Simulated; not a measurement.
ZnP:

```xyz
2
Lattice="3.4194 0.0000 0.0000 0.0000 3.4194 0.0000 0.0000 0.0000 3.4194" Properties=species:S:1:pos:R:3 pbc="T T T"
Zn    0.0000    0.0000    0.0000
P     1.7097    1.7097    1.7097
```

The cell was built by a generator and needn't be a form met in nature.

Base run:

| Property | Result |
| --- | --- |
| Program | unnamed code |
| Functional | r2SCAN |
| Potentials or basis | built-in PAW |
| Cutoff | 500 eV (not typed: the program's choice for these potentials) |
| k mesh | 8 × 8 × 8 |
| Occupations | fermi-dirac, width 0.05 eV |
| Spin | no spin polarisation |

Its results: band gap on the k mesh none (metal or under the smearing width); pressure -13.4 GPa.

Question: The run is repeated on the same cell with these changes: functional from r2SCAN to PBE; cutoff from 500 eV (not typed: the program's choice for these potentials) to 420 eV (not typed: the program's choice for these potentials). What comes out?

Answer: Band gap on the k mesh none (metal or under the smearing width); pressure -11.8 GPa.

Caveats: the PAW data sets come from PBE, with cores solved anew for the run's functional, which leaves a small shift of forces and pressure (some runs).

Wall time of the runs with 2 atoms in the input: PBE band structure, 1.2 s; r2SCAN band structure, 3.4 s. They ran on 2 threads of Arm Neoverse V2. Each time covers all that its run computed. The hosts were shared, so the times are rough. The program was a development build.
